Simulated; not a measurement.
input.yaml

```yaml
crystal:
  lattice:
    - [2.9371707011, 0.0, 0.0]
    - [-1.4685853505, 2.5436644424, 0.0]
    - [0.0, 0.0, 9.8298515015]
  atoms:
    - { symbol: Au, position: [0.0, 1.0, 1.0] }
    - { symbol: Au, position: [0.0, 1.0, 0.5] }
    - { symbol: Au, position: [0.3333333333, 0.6666666667, 0.25] }
    - { symbol: Au, position: [0.6666666667, 0.3333333333, 0.75] }
hamiltonian:
  xc: revpbe
  pseudopotentials:
    kind: paw
    paw:
      Au: "pseudopotentials/Au.paw"
basis:
  ecutwfc: 420
  fft_grid_basis: typed
kpoints:
  mp_grid: { grid: [16, 16, 5], shift: [0, 0, 0] }
magnetization:
  spin_polarized: false
scf:
  occupations: { method: fermi_dirac, width: 0.1 }
```

Output

```
Engine: dft, aarch64-unknown-linux-gnu
Pseudopotentials: kind: paw
Pseudopotential: Au, paw, valence charge 19, recommended cutoff 420 eV (normal) 
Functional definition: revPBE
  parameter kappa = 1.245
  parameter beta = 0.06672455060314922
  exchange = pbe_x(kappa = kappa, mu = beta*pi^2/3)
  correlation = pbe_c(beta = beta)
Crystal: 4 atoms, lattice volume = 73.441 Å³
Basis set: ecut = 420 eV, 1401 PW (Γ)
Bands: 43, of which v1, the nominal top of the filled ones, is band 38 counted from 1 (37 counted from 0)
Symmetry: 24 space group operations
Space group: P63/mmc (ITA 194), of the structure as read, at distance tolerance 4.2e-5 Å
k-points: 90 of 1280
Non-local potential: Au, projectors of the file, l = 0: 3, l = 1: 2, l = 2: 2, l = 3: 1
PAW form: soft (Blöchl's): semilocal exchange-correlation on the pseudo side does not see the compensation charge
PAW frozen core: Au, regenerated for the run's functional, and the local potential with it (the file was generated under x = pbe(κ = 0.804, μ = 0.2195149727645171), c = pbe(β = 0.06672455060314922))
PAW one-centre angular grid: Au, 590 points (default); XC on 64 Gauss nodes
Initial density: superposition of atomic densities (neutral atoms: chi_scale 0, normalization atom), corrected by the library's trained network
Initial wavefunctions: pseudopotential atomic-orbital guess
Functional: x = revpbe(κ = 1.245, μ = 0.2195149727645171), c = pbe(β = 0.06672455060314922)
SCF iter   1: F=—  HF=-52637.616764 eV  |F-HF|=—  |Δ(HF+E_count)|=         —  Δρ=3.02e-3  dr2=5.36e-3  ethr=1.77e-3  ⟨swp⟩=5.5  Hψ=11875  notcnv=0
SCF iter   2: F=—  HF=-52637.618999 eV  |F-HF|=—  |Δ(HF+E_count)|=   2.23e-3  Δρ=1.39e-3  dr2=9.24e-4  ethr=7.06e-6  ⟨swp⟩=2.1  Hψ=6543  notcnv=0
SCF iter   3: F=—  HF=-52637.619258 eV  |F-HF|=—  |Δ(HF+E_count)|=   2.59e-4  Δρ=3.40e-4  dr2=3.25e-5  ethr=1.22e-6  ⟨swp⟩=2.0  Hψ=5811  notcnv=0
SCF iter   4: F=—  HF=-52637.619306 eV  |F-HF|=—  |Δ(HF+E_count)|=   4.86e-5  Δρ=5.44e-5  dr2=1.40e-6  ethr=4.28e-8  ⟨swp⟩=2.0  Hψ=7265  notcnv=0
SCF iter   5: F=—  HF=-52637.619307 eV  |F-HF|=—  |Δ(HF+E_count)|=   2.87e-7  Δρ=1.43e-5  dr2=2.07e-7  ethr=1.85e-9  ⟨swp⟩=2.0  Hψ=5912  notcnv=0
SCF iter   6: F=-52637.619307 eV  HF=-52637.619307 eV  |F-HF|=2.50e-9  |Δ(HF+E_count)|=   4.08e-9  Δρ=5.53e-6  dr2=1.99e-8  ethr=1.32e-10  ⟨swp⟩=2.1  Hψ=7683  notcnv=0
SCF 1 converged in 6 iterations: F = -52637.619307 eV  dr2 = 1.99e-8
SCF converged after 6 iterations
Free energy (F): -52637.619307 eV
Harris-Foulkes:  -52637.619307 eV  (|F-HF|=2.50e-9)
Internal energy: -52637.575811 eV  (E = F + TS)
E sigma→0 (E₀):  -52637.597559 eV
Entropy (-TS):   -0.043496 eV (-10.874 meV/atom)
Fermi energy:    18.712576 eV
--- Per-component energies (eV) ---
  E_band       = -948.459652
  E_kinetic    = 2415.764029
  E_local      = -7262.226083  (includes V_loc(G=0)·N_el)
  E_nonlocal   = 296.034480
  E_hartree    = 3072.395955
  E_xc         = -910.710224
  E_vxc        = -1097.824218  (∫ρ·V_xc dr)
  E_paw        = -38867.364092  (= ΣΔE_a)
  E_vpaw       = -1445.000250  (= ΣTr[D̂ρ^β])
  E_aug_tail   = 0.005610  (compensation charges beyond the density's cutoff)
  E_ewald      = -11381.338784
  E_core_change = -0.136702  (= ΣΔE_core)
  E_smearing   = -0.043496  (= −TS)
  E_closure    = 0.000000  (closes the sum)
  Σ components = -52637.619307   (vs F -52637.619307, Δ=0.00e0)
```

Command:

```sh
dft run input.yaml --threads 2 --pin off --max-ram 5120MiB --backend cpu --events-out ev --progress --plain --runs-dir out
```

On 2 threads of Arm Neoverse V2 (shared host) this took about 3.7 s of wall time and 7.2 s of CPU time.
